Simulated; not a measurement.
# Which arrangement of a defect in monoclinic HfO2 is lowest?

Calculated with an electronic-structure code (density functional theory, PAW, plane waves); no spin–orbit coupling unless a column names it. Supercell Hf32O63C, charge −1, a = 10.192 Å, b = 10.353 Å, c = 10.541 Å, α = 90.00°, β = 99.61°, γ = 90.00°, the single k point (¼, ¼, ¼) without its symmetry partners. All starts hold the same atoms, so total energies compare directly. Each was relaxed with PBEsol in a fixed cell; other functionals are single points on PBEsol atoms.

Starts (places in fractions of the cell):
- start 1: C started on an O site at (0.276, 0.629, 0.510)
- start 2: C started on an O site at (0.464, 0.419, 0.580)

Task: Which start is likely to end lowest, and by about how much?

Result: PBEsol: start 1, by 0.46 eV over the next; HSE06: start 1, by 0.41 eV over the next.

```csv
start,PBEsol energy above the lowest (eV),HSE06 energy above the lowest (eV),"moment (μB; PBEsol, HSE06)",nearest atoms at the end (Å)
start 1,0.00,0.00,1.0; 1.0,"Hf 2.14, Hf 2.18, Hf 2.19, Hf 2.24"
start 2,0.46,0.41,1.0; 1.0,"Hf 2.09, Hf 2.09, Hf 2.20, O 2.65"
```

The functionals agree on the lowest. By HSE06 the Boltzmann weight of the second against the lowest is about 0.009 at 1000 K, before site counts and vibrations.

Nearest atoms count from the first placed atom, else from the first vacant site. Each end is a point of small forces, not tested as a minimum, and a lower structure may exist that no start reached.

Wall-clock times with 96 atoms in the input: PBEsol relaxation (2 runs), 12 to 15 s each; HSE06 single point (2 runs), 1.7 to 1.8 min each. They ran on one NVIDIA GB200 or H100 GPU, with 8 to 11 threads of AMD EPYC 7R13 or Arm Neoverse V2. Each time covers all that its run computed. The hosts were shared with other jobs. The program was a development build.
